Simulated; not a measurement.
Method: DFT PBE, scalar-relativistic, plane waves, PAW. Settings: cutoff 420 eV, Γ-centred meshes spaced at most about 0.3 Å⁻¹, and about 0.25 Å⁻¹ or finer for metals (2π included), Gaussian smearing. Cells run with spin keep no moment; the others have no spin polarisation.

All energies are static (0 K, no zero-point motion).

Question: Which of these relaxed structures of Ru2Pt is the lowest in energy?
A.

Space group P4/mmm (No. 123). a = 4.500 Å, b = 4.500 Å, c = 2.650 Å, α = 90.00°, β = 90.00°, γ = 90.00°
| atom | site | symmetry | x | y | z |
| --- | --- | --- | --- | --- | --- |
| Ru | 2e | mmm. | 0.0000 | 0.5000 | 0.5000 |
| Pt | 1a | 4/mmm | 0.0000 | 0.0000 | 0.0000 |

B.

Space group P6/mmm (No. 191). a = 4.349 Å, b = 4.349 Å, c = 2.696 Å, α = 90.00°, β = 90.00°, γ = 120.00°
```csv
atom,site,symmetry,x,y,z
Ru,2d,-6m2,0.3333,0.6667,0.5000
Pt,1a,6/mmm,0.0000,0.0000,0.0000
```

C.

Space group I4/mmm (No. 139). a = 4.365 Å, b = 4.365 Å, c = 5.449 Å, α = 90.00°, β = 90.00°, γ = 90.00°
| atom | site | symmetry | x | y | z |
| --- | --- | --- | --- | --- | --- |
| Ru | 4d | -4m2 | 0.0000 | 0.5000 | 0.2500 |
| Pt | 2a | 4/mmm | 0.0000 | 0.0000 | 0.0000 |

Answer: B. The next of these, C, lies 0.58 eV/atom higher. Counting all near atoms (those within 1.25 times the shortest distance at each site; a plus sign parts nearer from farther groups): B has Ru 11, Pt 14; C has Ru 6+4, Pt 8; A has Ru 6+4, Pt 10. All come from invented guesses. The lowest form computed isn't among them: it has Ru and Pt ordered on fcc sites, space group P-3m1 (No. 164), 14.4 Å³/atom and lies 240 meV/atom below the best shown. Even the lowest of the cells shown lies +0.27 eV/atom against the elements.

These runs have no spin–orbit coupling, which can matter for Pt. Cells relaxed within their symmetry can be saddle points. Some structure types and database cells were kept out of the candidates from the start, so a known form may be missing.
